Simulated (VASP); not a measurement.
# Tc: stacking-fault energies

Tc, P6_3/mmc (no. 194), 6 atoms in the cell. PBE, tilted supercell; PAW potentials Tc_pv (PBE set).

Layers: 6; Slip plane: (0001); Slip vector: 1/3<10-10>.

## Input

INCAR.step1:
```
SYSTEM = Tc
ALGO = Normal
EDIFF = 1E-7
EDIFFG = -0.005
ENCUT = 400
IBRION = 2
ISIF = 3
ISMEAR = 1
KPAR = 4
LASPH = .TRUE.
LCHARG = .FALSE.
LREAL = .FALSE.
LWAVE = .FALSE.
NELM = 100
NSW = 30
PREC = Accurate
SIGMA = 0.15
```

INCAR.step2:
```
SYSTEM = Tc
ALGO = Normal
EDIFF = 1E-6
ENCUT = 340
ISMEAR = 1
KPAR = 4
LASPH = .TRUE.
LCHARG = .FALSE.
LREAL = .FALSE.
LWAVE = .FALSE.
NCORE = 1
NELM = 100
PREC = Accurate
SIGMA = 0.15
```

INCAR.step3, as INCAR.step2 but for:
```
+ EDIFFG = -0.02
+ IBRION = 2
+ NSW = 20
```

KPOINTS.step1:
```
k-points
0
Gamma
  14 14 8
```

KPOINTS.step2:
```
Automatic mesh
0
Gamma
  17 17 3
  0 0 0
```

POSCAR.step1:
```
Tc
1.0
    2.7400000000      0.0000000000      0.0000000000
   -1.3700000000      2.3729096100      0.0000000000
    0.0000000000      0.0000000000      4.3980000000
Tc
2
Direct
    0.6666666700      0.3333333300      0.7500000000
    0.3333333300      0.6666666700      0.2500000000
```

POSCAR.step2:
```
Tc
1.0
    2.7455294549      0.0000000000      0.0000000000
   -1.3727647275      2.3776982584      0.0000000000
    0.0000000000      0.0000000000     13.1866584762
Tc
6
Direct
    0.6666666700      0.3333333300      0.0833350000
    0.3333333300      0.6666666700      0.2500016670
    0.6666666700      0.3333333300      0.4166683330
    0.3333333300      0.6666666700      0.5833350000
    0.6666666700      0.3333333300      0.7500016670
    0.3333333300      0.6666666700      0.9166683330
```

POSCAR.step3:
```
Tc
1.0
    2.7455294549      0.0000000000      0.0000000000
   -1.3727647275      2.3776982584      0.0000000000
   -0.3431911819     -0.1981415215     13.1866584762
Tc
6
Selective dynamics
Direct
    0.6805558370      0.3402779130      0.0833350000  F F T
    0.3750002740      0.6875001420      0.2500016670  F F T
    0.7361113920      0.3680556910      0.4166683330  F F T
    0.4305558300      0.7152779200      0.5833350000  F F T
    0.7916669480      0.3958334690      0.7500016670  F F T
    0.4861113860      0.7430556980      0.9166683330  F F T
```

POSCAR.step4:
```
Tc
1.0
    2.7455294549      0.0000000000      0.0000000000
   -1.3727647275      2.3776982584      0.0000000000
   -0.6863823637     -0.3962830431     13.1866584762
Tc
6
Selective dynamics
Direct
    0.6944450030      0.3472224970      0.0833350000  F F T
    0.4166672190      0.7083336140      0.2500016670  F F T
    0.8055561140      0.4027780520      0.4166683330  F F T
    0.5277783300      0.7638891700      0.5833350000  F F T
    0.9166672260      0.4583336080      0.7500016670  F F T
    0.6388894410      0.8194447260      0.9166683330  F F T
```

POSCAR.step5:
```
Tc
1.0
    2.7455294549      0.0000000000      0.0000000000
   -1.3727647275      2.3776982584      0.0000000000
   -1.0295735456     -0.5944245646     13.1866584762
Tc
6
Selective dynamics
Direct
    0.7083341700      0.3541670800      0.0833350000  F F T
    0.4583341630      0.7291670870      0.2500016670  F F T
    0.8750008370      0.4375004130      0.4166683330  F F T
    0.6250008300      0.8125004200      0.5833350000  F F T
    0.0416675030      0.5208337470      0.7500016670  F F T
    0.7916674970      0.8958337530      0.9166683330  F F T
```

POSCAR.step6:
```
Tc
1.0
    2.7455294549      0.0000000000      0.0000000000
   -1.3727647275      2.3776982584      0.0000000000
   -1.3727647275     -0.7925660861     13.1866584762
Tc
6
Selective dynamics
Direct
    0.7222233370      0.3611116630      0.0833350000  F F T
    0.5000011080      0.7500005590      0.2500016670  F F T
    0.9444455590      0.4722227740      0.4166683330  F F T
    0.7222233300      0.8611116700      0.5833350000  F F T
    0.1666677810      0.5833338860      0.7500016670  F F T
    0.9444455520      0.9722227810      0.9166683330  F F T
```

Commands (each step's output is kept before the next begins):
```
cat potpaw_PBE.64/Tc_pv/POTCAR > POTCAR
cp INCAR.step1 INCAR
cp KPOINTS.step1 KPOINTS
cp POSCAR.step1 POSCAR
mpirun -np 4 vasp_std > vasp.out
rm WAVECAR CHG
cp INCAR.step2 INCAR
cp KPOINTS.step2 KPOINTS
cp POSCAR.step2 POSCAR
mpirun -np 4 vasp_std > vasp.out
rm WAVECAR CHG
cp INCAR.step3 INCAR
cp POSCAR.step3 POSCAR
mpirun -np 4 vasp_std > vasp.out
rm WAVECAR CHG
cp POSCAR.step4 POSCAR
mpirun -np 4 vasp_std > vasp.out
rm WAVECAR CHG
cp POSCAR.step5 POSCAR
mpirun -np 4 vasp_std > vasp.out
rm WAVECAR CHG
cp POSCAR.step6 POSCAR
mpirun -np 4 vasp_std > vasp.out
```

## Result

- Stable fault (mJ/m²): 234
- Highest of the places run (mJ/m²): 483
- Fault area a cell (Å²): 6.528

Energy along the slip:

| Share of the slip vector | mJ/m² |
|---|---|
| 0.00 | 0 |
| 0.25 | 208 |
| 0.50 | 483 |
| 0.75 | 461 |
| 1.00 | 234 |

Limits: the atoms relax along the third lattice vector alone, which leans a little with the slip; the slip tilts the cell and so moves its k mesh: in metals the stable fault's energy is sure to about 30 mJ/m² alone, so a small one isn't resolved.

VASP 6.6.1 took 3085 s on 4 cores (Intel Xeon Platinum 8259CL @ 2.50GHz (Skylake/Cascade Lake)), a shared host.
